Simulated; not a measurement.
What DFT gives for HfSiSe

```yaml
crystal:
  lattice:
    - [3.59945, 0.00000, 0.00000]
    - [0.00000, 3.59945, 0.00000]
    - [0.00000, 0.00000, 8.18058]
  atoms:
    - { symbol: Si, position: [0.00000, 0.00000, 0.00000] }
    - { symbol: Si, position: [0.50000, 0.50000, 0.00000] }
    - { symbol: Se, position: [0.00000, 0.50000, 0.61500] }
    - { symbol: Se, position: [0.50000, 0.00000, 0.38500] }
    - { symbol: Hf, position: [0.00000, 0.50000, 0.26900] }
    - { symbol: Hf, position: [0.50000, 0.00000, 0.73100] }
```

Single point with PBE, no spin polarisation. Cutoff 420 eV, PAW datasets, 9×9×4 Γ-centred k mesh, fermi-dirac filling (width 0.1 eV).

- Stress: The pressure is 3.3 GPa (compression positive), so with the atoms held at these fractions the cell would first expand; the forces are large, so a full relaxation may end otherwise. The principal stresses 1.3, 4.4, 4.4 GPa differ, so its shape would change too.
- Forces: The largest is on Hf5 (and as large on other atoms): 1.57 eV/Å, components (0.00, 0.00, -1.57). It makes 110° with the line to a nearest neighbour, Se4 at 2.72 Å.
- Charges: Bader charges in e: Hf +1.64, Si -0.59, Se -1.05. In the mean Hf gives up most and Se takes most.
- Electronic structure: It is a metal, with about 0.4 states/eV a cell as the mean within 0.25 eV of the Fermi level, mostly Hf d (58 %) and Si p (21 %).

Origin: a known structure type with other elements, at an estimated volume, so it need not be a known compound. Caveats: atoms or cell far from equilibrium.

Time and hardware: the run behind this (6 atoms in its input) took 45 s of wall time on one thread (processor not recorded). The program was a development build.
